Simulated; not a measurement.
This is a single-point calculation with a PAW code on Sc3BN4, ordered on the wurtzite lattice (P3m1) with 8 atoms a cell (no longer in that coordination); the level of theory is HSE06. Cell and atoms come from a relaxation with r2SCAN.

Input file:
```yaml
crystal:
  lattice:
    - [3.3877187469, 0.0, 0.0]
    - [-1.6938593734, 2.9338504957, 0.0]
    - [0.0, 0.0, 10.0908472081]
  atoms:
    - { symbol: B, position: [0.3333333333, 0.6666666667, 0.0222224806] }
    - { symbol: Sc, position: [0.3333333333, 0.6666666667, 0.4894999732] }
    - { symbol: Sc, position: [0.6666666667, 0.3333333333, 0.2137455453] }
    - { symbol: Sc, position: [0.6666666667, 0.3333333333, 0.7660777388] }
    - { symbol: "N", position: [0.3333333333, 0.6666666667, 0.1628560514] }
    - { symbol: "N", position: [0.3333333333, 0.6666666667, 0.6969516159] }
    - { symbol: "N", position: [0.6666666667, 0.3333333333, 0.4225837914] }
    - { symbol: "N", position: [0.6666666667, 0.3333333333, 0.9760628034] }
kpoints:
  mp_grid: { grid: [6, 6, 2] }
  band_path:
    path:
      - [0.0, 0.0, 0.0]
      - [0.5, 0.0, 0.0]
      - [0.3333333333, 0.3333333333, 0.0]
      - [0.0, 0.0, 0.5]
      - [0.5, 0.0, 0.5]
      - [0.3333333333, 0.3333333333, 0.5]
    npoints: 1
hamiltonian:
  xc: hse06
scf:
  occupations: { method: fixed }
  n_extra_bands: 6
output:
  forces: true
  stress: true
  eigenvalues: true
```

Run as `dft run input.yaml --threads 4 --pin off --max-ram 6451MiB --backend cpu --events-out ev --progress --plain --runs-dir out`. Wall time 37 s on 4 threads of AMD EPYC 9B45 (Zen 5), with other jobs on the host, load about 0.1 per core; peak host memory 2 GiB.

Output, abridged:
```
scf.n_extra_bands = 6 over 28 filled bands (N_el = 56.0): the run solves 34 bands
Functional definition: HSE06
Crystal: 8 atoms, lattice volume = 100.294 Å³
Basis set: ecut = 420 eV, 1953 PW (Γ)
Symmetry: 6 space group operations
Space group: P3m1 (ITA 156)
k-points: 14 of 72 (time reversal used)
[warm-up without exact exchange]
SCF iter   1: HF=-8108.295941 eV  Δρ=6.05e-3  dr2=8.70e-2
SCF iter   2: HF=-8108.315663 eV  Δρ=8.29e-3  dr2=1.89e-1
SCF iter   3: HF=-8108.283480 eV  Δρ=1.71e-3  dr2=5.54e-3
SCF iter   4: HF=-8108.283047 eV  Δρ=9.45e-4  dr2=1.16e-3
SCF iter   5: HF=-8108.283128 eV  Δρ=3.98e-4  dr2=1.81e-4
SCF 1 stopped early in 5 iterations: F = -8108.283075 eV  dr2 = 1.81e-4
[exact exchange on]
Exchange kernel: α = 0.2500, screened, ω = 0.2079 Å⁻¹, Wigner–Seitz truncation, v(0) = 1045.1775 eV·Å³, q-mesh 6×6×2
SCF iter   1: HF=-8108.911471 eV  Δρ=1.38e-2  dr2=2.76e-1
SCF iter   2: HF=-8108.835579 eV  Δρ=9.17e-3  dr2=8.66e-2
SCF iter   3: HF=-8108.818073 eV  Δρ=2.38e-3  dr2=8.68e-3
SCF iter   4: HF=-8108.869807 eV  Δρ=2.62e-3  dr2=9.91e-3
SCF iter   5: HF=-8108.866624 eV  Δρ=5.31e-4  dr2=4.47e-4
SCF iter   6: HF=-8108.866565 eV  Δρ=2.86e-4  dr2=2.82e-4
SCF iter   7: HF=-8108.866519 eV  Δρ=5.01e-5  dr2=1.27e-4
SCF iter   8: HF=-8108.867928 eV  Δρ=2.96e-4  dr2=1.16e-4
SCF iter   9: HF=-8108.867890 eV  Δρ=4.28e-5  dr2=2.61e-6
SCF 2 stopped early in 9 iterations: F = -8108.867887 eV  dr2 = 2.61e-6
hybrid outer 1: dexx = +6.201e-2 eV, tail = 1.12e-4 eV
SCF iter   1: HF=-8108.867772 eV  Δρ=1.25e-4  dr2=1.97e-5
SCF iter   2: HF=-8108.867767 eV  Δρ=3.11e-5  dr2=1.14e-6
SCF iter   3: HF=-8108.867771 eV  Δρ=2.30e-5  dr2=5.93e-7
SCF iter   4: HF=-8108.867770 eV  Δρ=5.96e-6  dr2=5.95e-8
SCF iter   5: HF=-8108.867771 eV  Δρ=3.67e-6  dr2=8.47e-9
SCF iter   6: HF=-8108.867771 eV  Δρ=1.24e-6  dr2=2.33e-9
SCF iter   7: HF=-8108.867771 eV  Δρ=1.84e-6  dr2=3.70e-9
SCF 3 converged in 7 iterations: F = -8108.867771 eV  dr2 = 3.70e-9
hybrid outer 2: dexx = +5.828e-6 eV, tail = 4.81e-8 eV, Δε = 4.69e-3 eV, ΔF = 7.10e-3 eV/Å
hybrid SCF converged: 2 outer / 16 inner (+5 warm-up)
Free energy (F): -8108.867771 eV
Fermi energy:    7.486269 eV
--- Per-component energies (eV) ---
  E_band       = -540.400102
  E_kinetic    = 1359.713650
  E_local      = -3422.024657
  E_nonlocal   = 425.419710
  E_hartree    = 1179.510678
  E_xc         = -475.573948
  E_vxc        = -588.725378
  E_exx        = -160.742142
  E_paw        = -3404.135670
  E_vpaw       = -352.321798
  E_ewald      = -3610.446891
  E_core_change = -0.588911
--- Forces (eV/Å), atoms counted from 1 ---
  atom   1  B       0.00000      0.00000      0.02012
  atom   2  Sc      0.00000      0.00000      0.00553
  atom   3  Sc      0.00000      0.00000    -0.08906
  atom   4  Sc      0.00000      0.00000    -0.02746
  atom   5  N       0.00000      0.00000      0.01538
  atom   6  N       0.00000      0.00000      0.03725
  atom   7  N       0.00000      0.00000      0.00400
  atom   8  N       0.00000      0.00000      0.03421
--- Stress (GPa, compression-positive) ---
       -1.398191       0.000000       0.000000
        0.000000      -1.398191       0.000000
        0.000000       0.000000      -1.086088
  P = ⅓ Tr σ = -1.2942 GPa (-12.942 kbar)
--- Band table (eV; the first three rows and the last of 14) ---
  k-point 0: bands = […, 6.1323, 6.3799, 6.3799, 6.8906, 7.2870, 7.2870, 10.3410, 13.5162, 13.5162, 13.5275, …]
  k-point 1: bands = […, 6.1297, 6.3819, 6.3819, 6.6515, 7.2865, 7.2865, 10.4165, 13.4929, 13.7117, 13.7117, …]
  k-point 2: bands = […, 6.2264, 6.3080, 6.4019, 6.5682, 7.0566, 7.1910, 11.5630, 12.8370, 13.4212, 13.8159, …]
  k-point 13: bands = […, 5.8672, 6.6092, 6.6633, 6.7907, 6.9058, 7.4413, 11.7916, 12.0804, 12.4893, 13.1101, …]
```

The rows of the band table are 0: (0, 0, 0) = Γ, 1: (0, 0, -1/2) = A, 2: (0, 1/6, 0), 13: (1/3, 1/3, -1/2) = H.

bands.tsv, columns around the gap (it counts bands from 0):
```tsv
# k_distance	band_23	band_24	band_25	band_26	band_27	band_28	band_29	band_30	band_31
# fermi_ev = 7.486269
# [0, 0, 0] at k_distance = 0.000000
# [0.5, 0, 0] at k_distance = 1.070809
# [0.3333333333, 0.3333333333, 0] at k_distance = 1.689040
# [0, 0, 0.5] at k_distance = 2.964097
# [0.5, 0, 0.5] at k_distance = 4.034905
# [0.3333333333, 0.3333333333, 0.5] at k_distance = 4.653137
# levels_relative_to = fermi_ev
0.000	-1.106	-1.106	-0.596	-0.199	-0.199	2.855	6.030	6.030	6.041
1.071	-0.739	-0.658	-0.320	-0.277	-0.029	4.527	4.606	5.661	5.899
1.689	-1.139	-0.822	-0.433	-0.420	-0.206	4.295	4.623	4.989	5.762
2.964	-1.104	-1.104	-0.835	-0.200	-0.200	2.930	6.007	6.225	6.225
4.035	-0.751	-0.711	-0.377	-0.240	0.000	4.332	5.141	5.295	5.960
4.653	-0.877	-0.823	-0.696	-0.580	-0.045	4.305	4.594	5.003	5.624
```
In order the rows are Γ, M, K, A, L, H.

HSE06 gives an indirect gap of 2.85 eV, from L to Γ; the least direct gap is 3.05 eV at Γ. Edges are sought over the mesh and the listed points. The mean pressure at these positions is -1.3 GPa, compression counted positive. (The program warns that its thresholds are loose for a hybrid's stress.) The largest force is 0.09 eV/Å.

Values at 0 K without nuclear motion; spin polarisation is off, and the phase may be a hypothetical one.

The meshes of the hybrids are coarse, so their gaps aren't converged to the digits shown.
